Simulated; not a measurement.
Method: DFT PBE, scalar-relativistic, plane waves, PAW. Settings: cutoff 420 eV, Γ-centred meshes spaced at most about 0.3 Å⁻¹ (2π included), Gaussian smearing. No spin polarisation.

These are static total energies at zero pressure.

Two forms of WS3 were relaxed alike.

A. Space group P6_3 (No. 173), hexagonal, a = 9.869 Å, c = 2.946 Å. W is surrounded by 3 S at 2.29 Å, 3 S at 2.48 Å and 2 W at 2.95 Å; S is surrounded by 1 W at 2.29 Å and 1 W at 2.48 Å.

B. Space group Pmmn (No. 59), orthorhombic, a = 3.035 Å, b = 7.799 Å, c = 10.483 Å. W has 1 S at 2.16 Å and 4 S at 2.36 Å; S on a site of symmetry m is surrounded by 2 W at 2.36 Å; S on a site of symmetry mm2 has 1 W at 2.16 Å.

Question: Which form is favoured at zero pressure, and by what margin per atom?

Answer: A is lower, by 12 meV/atom. A has space group P6_3 (No. 173), 31.1 Å³/atom and a gap of 0.82 eV on its mesh; B has space group Pmmn (No. 59), 31.0 Å³/atom and a gap of 0.92 eV. Counting S atoms around W (those within 1.25 times the shortest such distance or 1.15 times the sum of covalent radii; a plus sign parts nearer from farther groups), A has W 6 and B has W 1+4. Origin: A, invented, then shaken at random and relaxed again; B, invented.

Weakly bound directions are ill-defined at this level, which has no dispersion term (P6_3, Pmmn), and this can change margins and order among such cells. Spin–orbit coupling, which can matter for W, is left out. Kohn–Sham gaps at this level usually fall short of measured ones. Cells relaxed within their symmetry can be saddle points.

The two forms are nearly degenerate, with A only 12 meV/atom lower at almost equal volume, so the order is a slight preference between these two cells. The listed contacts show W–S linkages and no S–S bonds, which points to sulfide ions and formally hexavalent, d0 tungsten in both. The gaps then probably separate filled S 3p from empty W 5d states, and the W–W distance of 2.95 Å in A need not signify a metal–metal bond. The d0 centre meets its bonding needs in two ways: A has three short and three long W–S contacts, an off-centre distortion favoured by S 3p–W 5d mixing, while B has one short, multiply bonded terminal S and four bridging ones. The additional W–S contacts in A may offset the loss of that strong terminal bond, but missing dispersion between the structural units could equally account for so small a difference. Known WS3 is amorphous and is usually described with disulfide groups and reduced tungsten, a bonding pattern that neither model samples.
